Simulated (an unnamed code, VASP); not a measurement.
## Two plane-wave programs on CaF2

```
Ca F
1.0
     0.00000    2.86074    2.65148
     2.86074    0.00000    2.65148
     2.86074    2.86074    0.00000
Ca F
1 2
Cartesian
  0.0000 0.0000 0.0000
  1.4304 1.4304 1.3257
  4.2911 4.2911 3.9772
```

Change from the starting cell: epitaxial_xy strain +5.2%.

Alike in both runs: task single point; functional r2SCAN; k mesh 8 × 8 × 8; no spin polarisation.

|  | VASP | unnamed code |
| --- | --- | --- |
| version | VASP 6.6.1 | unnamed code |
| potentials or method | VASP PAW PBE potentials, release 64 (Ca_sv, F) | plane waves, PAW |
| plane-wave cutoff (eV) | 520 | 500 |
| occupations | gaussian, width 0.01 eV | fixed |
| valence electrons in the cell | 24 | 24 |

VASP gave:

* gap on the k mesh at the Fermi level (eV): 7.18
* pressure (GPa): -5.3
* largest component of the traceless stress (GPa): 5.69

Question: What did the unnamed code give for the same quantities?

Answer: gap on the k mesh at the Fermi level (eV): 7.19; pressure (GPa): -5.7; largest component of the traceless stress (GPa): 5.73.

Caveats: the PAW data sets were made with another functional, which shifts forces and pressure a little (VASP). A k mesh can miss the band edges.

Cost of the runs:

- unnamed code: 1.7 s of wall time on 4 threads of an Intel Xeon Platinum 8259CL (Skylake/Cascade Lake), started by `dft run input.yaml --threads 4 --pin off --max-ram 3686MiB --backend cpu --events-out ev --progress --plain --runs-dir out`.

Each time is that of a single run on a shared host, so it is rough. A time includes anything else that the run computed. The unnamed code was a development build.
